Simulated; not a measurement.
## SrBr$_{2}$: all-electron results

```
CELL_PARAMETERS angstrom
0.00000 3.72590 3.72590
3.72590 0.00000 3.72590
3.72590 3.72590 0.00000
ATOMIC_POSITIONS crystal
Sr 0.00000 0.00000 0.00000
Br 0.25000 0.25000 0.25000
Br 0.75000 0.75000 0.75000
```

Atom numbers follow the list: Sr1, Br2, Br3.

Conventional cell: a = 7.452 Å, b = 7.452 Å, c = 7.452 Å, α = 90.00°, β = 90.00°, γ = 90.00°. Sr (atom 1) has 8 Br at 3.23 Å as nearest neighbours. Around Br (atom 2) lie 4 Sr at 3.23 Å.

The cell was built from the fluorite type and relaxed in the same program, and has space group Fm-3m; it needn't be a known or the stable phase.

All numbers are computed: DFT, PBE, all-electron LAPW, scalar-relativistic; DFT, PBE, PAW with the program's default frozen-core files, scalar-relativistic.

For LAPW: a Γ-centred 8×8×8 k mesh, Fermi–Dirac smearing of 0.05 eV, basis error target 1 meV/atom, no spin polarisation. PAW takes a cutoff of 420 eV at this cell. The runs share mesh, smearing and spin set-up. Values come from LAPW unless marked.

```json
{
  "Smallest direct gap on the path": "4.53 eV",
  "Volume per atom": "232.7 bohr³",
  "Pressure at this cell": "0.00 GPa"
}
```

**Question.** Predict this quantity. Band gap.

**Answer.** 4.14 eV, indirect from X (0.5, 0, 0.5) to Γ.

**Question.** Give the computed value. Löwdin charges (with 0.20 e of the cell spilling out of the atomic basis, so their sizes and signs hang on that basis).

**Answer.** Sr1 1.62, Br2 -0.71 e.

**Question.** Give the computed value. Bader charges (from the PAW run).

**Answer.** Sr1 +1.59, Br2 -0.79 e.

Cost: two timed runs behind this (inputs of 3 atoms) took 11 s of wall time each, on one thread (processor not recorded). The program was a development build.
